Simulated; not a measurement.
Zone-centre phonons of MgO at -2.5 GPa: input and output

The calculation used DFT PBE, scalar-relativistic, plane waves, PAW.

Launched with:
```bash
dft run input.yaml --threads 1 --pin off --max-ram 2560MiB --backend cpu --events-out ev --progress --plain --runs-dir out
```

Input (bare energies are in eV):
```yaml
crystal:
  lattice:
    - [2.6764, 0.0, 0.0]
    - [0.0, 2.6764, 0.0]
    - [0.0, 0.0, 2.6764]
  atoms:
    - { symbol: Mg, position: [0.0, 0.0, 0.0] }
    - { symbol: O, position: [0.5, 0.5, 0.5] }
basis:
  ecutwfc: 420
kpoints:
  mp_grid: { grid: [10, 10, 10] }
hamiltonian:
  xc: pbe
scf:
  occupations: { method: fixed }
output:
  eigenvalues: true
phonons:
  method: dfpt
  dielectric: true
  rigid_motions: translations
  raman: true
  eigenvectors: true
```

The end of the output:
```
--- Phonons (Γ-DFPT): 2 representative perturbations + reference, on 126 of 1000 k-points (Σ response iterations 7) ---
  k mesh reduced under 8 symmetry operations, with k and −k counted as one. Each operation leaves every solved perturbation unchanged. A smaller set is not considered because the run solves the response ...
  ASR residual: 3.572e-4 → 0.000e0 eV/Å²; symmetrization residual: 9.251e-7 eV/Å²
  ASR residual per site (eV/Å²): 2.70e-5 3.57e-4
  Γ frequencies (cm⁻¹): -27.04 -27.04 -27.04 0.00 0.00 0.00
  ε∞ (high-frequency dielectric tensor):
        3.904863    -0.000000     0.000000
       -0.000000     3.904863     0.000000
        0.000000     0.000000     3.904863
  softest optical mode at Γ: -27.04 cm⁻¹; the repairs (sum rule, projections) moved no ω² at Γ by more than (2.48 cm⁻¹)²
  Born effective charges Z* (e; rows j = field, columns β = displacement):
    site 0:
         2.17151    0.00000    0.00000
        -0.00000    2.17151    0.00000
        -0.00000    0.00000    2.17151
    site 1:
        -2.17151   -0.00000    0.00000
         0.00000   -2.17151    0.00000
         0.00000    0.00000   -2.17151
  Z* charge neutrality: 5.445e-4 e pre-enforcement
  solved inside a basis spanned on kpoints, on 12×12×12 k-points transformed towards the longest dipole: ε∞ is read to err by 1.3e-2, Z* by 1.7e-2 e (field_mesh: kpoints solves on kpoints); Z* is corrected for ...
  Raman tensors (in the event stream and the table raman_tensors.tsv): an entry may err by 2.8e-4 Å², one of the second-order susceptibility by 7.6e-20 pm/V (basis, points and sum rule); their sum over the sites missed zero by 1.186e-21 Å² ...
  optical modes at Γ without the LO–TO term, one row a degenerate level:
      ω (cm⁻¹) modes IR ((D/Å)²/amu) static Raman (Å⁴/amu) depolarisation
        -27.04      3            33.8274                 0.0000               —
  optical modes at Γ + LO–TO along q̂ = [1.0000, 0.0000, 0.0000]:
      ω (cm⁻¹) modes IR ((D/Å)²/amu) static Raman (Å⁴/amu) depolarisation
        -27.04      2            22.5516                 0.0000               —
        566.15      1            11.2758                 0.0000               —
  optical modes at Γ + LO–TO along q̂ = [0.0000, 1.0000, 0.0000]:
      ω (cm⁻¹) modes IR ((D/Å)²/amu) static Raman (Å⁴/amu) depolarisation
        -27.04      2            22.5516                 0.0000               —
        566.15      1            11.2758                 0.0000               —
  optical modes at Γ + LO–TO along q̂ = [0.0000, 0.0000, 1.0000]:
      ω (cm⁻¹) modes IR ((D/Å)²/amu) static Raman (Å⁴/amu) depolarisation
        -27.04      2            22.5516                 0.0000               —
        566.15      1            11.2758                 0.0000               —
```

It took 120 s on 1 thread of AMD EPYC 7R43 64-Core Processor (Zen 3), with other jobs on the host, peak memory 0.6 GiB.

The cell is the ideal cubic caesium chloride prototype; this isn't the usual structure of the compound. The run warned that the force constants aren't converged on this k mesh, so the frequencies and all that is formed from them are rough.

Negative frequencies stand for imaginary ones: the cell is unstable against these modes.